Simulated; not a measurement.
Method: DFT PBE, scalar-relativistic, plane waves, PAW. All cells share a 420 eV cutoff and Γ-centred k meshes spaced about 0.3 Å⁻¹ or finer (0.25 for metals, 2π included). No spin polarisation in the final relaxations.

All energies are static (0 K, no zero-point motion). All come from trial cells, and lower structures may exist.

**Question.** These unrelaxed guesses for HPbNO4 are each relaxed within their symmetry. Order them by the energy at which they end, lowest first.
1.

```cif
data_structure
_symmetry_space_group_name_H-M 'P2/c'
_symmetry_Int_Tables_number 13
_cell_length_a 4.5500
_cell_length_b 6.3500
_cell_length_c 5.6000
_cell_angle_alpha 90.000
_cell_angle_beta 97.000
_cell_angle_gamma 90.000
_cell_volume 160.59
loop_
_atom_site_label
_atom_site_type_symbol
_atom_site_symmetry_multiplicity
_atom_site_Wyckoff_symbol
_atom_site_fract_x
_atom_site_fract_y
_atom_site_fract_z
_atom_site_occupancy
H1 H 2 a 0.00000 0.00000 0.50000 1
Pb1 Pb 2 f 0.50000 0.25000 0.75000 1
N1 N 2 e 0.00000 0.71000 0.75000 1
O1 O 4 g 0.10000 0.16400 0.44000 1
O2 O 4 g 0.23000 0.58400 0.69000 1
```

2.

```cif
data_structure
_symmetry_space_group_name_H-M 'Pmmn:1'
_symmetry_Int_Tables_number 59
_cell_length_a 4.5000
_cell_length_b 4.9000
_cell_length_c 7.4000
_cell_angle_alpha 90.000
_cell_angle_beta 90.000
_cell_angle_gamma 90.000
_cell_volume 163.17
loop_
_atom_site_label
_atom_site_type_symbol
_atom_site_symmetry_multiplicity
_atom_site_Wyckoff_symbol
_atom_site_fract_x
_atom_site_fract_y
_atom_site_fract_z
_atom_site_occupancy
H1 H 2 b 0.00000 0.50000 0.16500 1
Pb1 Pb 2 a 0.50000 0.50000 0.15000 1
N1 N 2 a 0.00000 0.00000 0.37000 1
O1 O 2 b 0.00000 0.50000 0.03000 1
O2 O 4 e 0.00000 0.22000 0.45400 1
O3 O 2 a 0.00000 0.00000 0.20000 1
```

3.

```cif
data_structure
_symmetry_space_group_name_H-M 'P2_1/m'
_symmetry_Int_Tables_number 11
_cell_length_a 5.2000
_cell_length_b 4.7000
_cell_length_c 6.9000
_cell_angle_alpha 90.000
_cell_angle_beta 95.000
_cell_angle_gamma 90.000
_cell_volume 167.99
loop_
_atom_site_label
_atom_site_type_symbol
_atom_site_symmetry_multiplicity
_atom_site_Wyckoff_symbol
_atom_site_fract_x
_atom_site_fract_y
_atom_site_fract_z
_atom_site_occupancy
H1 H 2 e 0.76000 0.25000 0.23000 1
Pb1 Pb 2 e 0.75000 0.75000 0.88000 1
N1 N 2 e 0.65000 0.25000 0.57000 1
O1 O 2 e 0.75000 0.25000 0.09000 1
O2 O 2 e 0.44000 0.25000 0.48000 1
O3 O 2 e 0.66000 0.25000 0.75000 1
O4 O 2 e 0.85500 0.25000 0.48000 1
```

**Answer.** 3 (ends in P2_1/m, 0 meV/atom), 2 (ends in Pmmn, 56 meV/atom), 1 (ends in P2/c, 282 meV/atom).

No dispersion correction is applied, so the spacing and binding between layers, chains or molecules are poorly described (P2_1/m, Pmmn, P2/c), and this can change margins and order among such cells. Spin–orbit coupling, which can matter for Pb, is left out. With hydrogen, zero-point motion can shift such differences by 10 meV/atom or more. With atoms moved at random, P2_1/m (by 11 meV/atom) and Pmmn (by 56 meV/atom) fell into a lower structure. Without a clear test, and held by symmetry: P2/c. Some structure types and database cells were kept out of the candidates from the start, so a known form may be missing.

Run times: 6 of the runs behind this (inputs of 14 atoms; 3 unconverged or failed) lasted 1.7 to 6.7 min of wall time each (median 2.4 min), on one thread of Intel Xeon Platinum 8375C (Ice Lake). Launch command: `dft run input.yaml --threads 1 --pin off --max-ram 2816MiB --backend cpu --events-out ev --progress --plain --runs-dir out`. The hosts were shared, so the times are rough. The program was a development build.
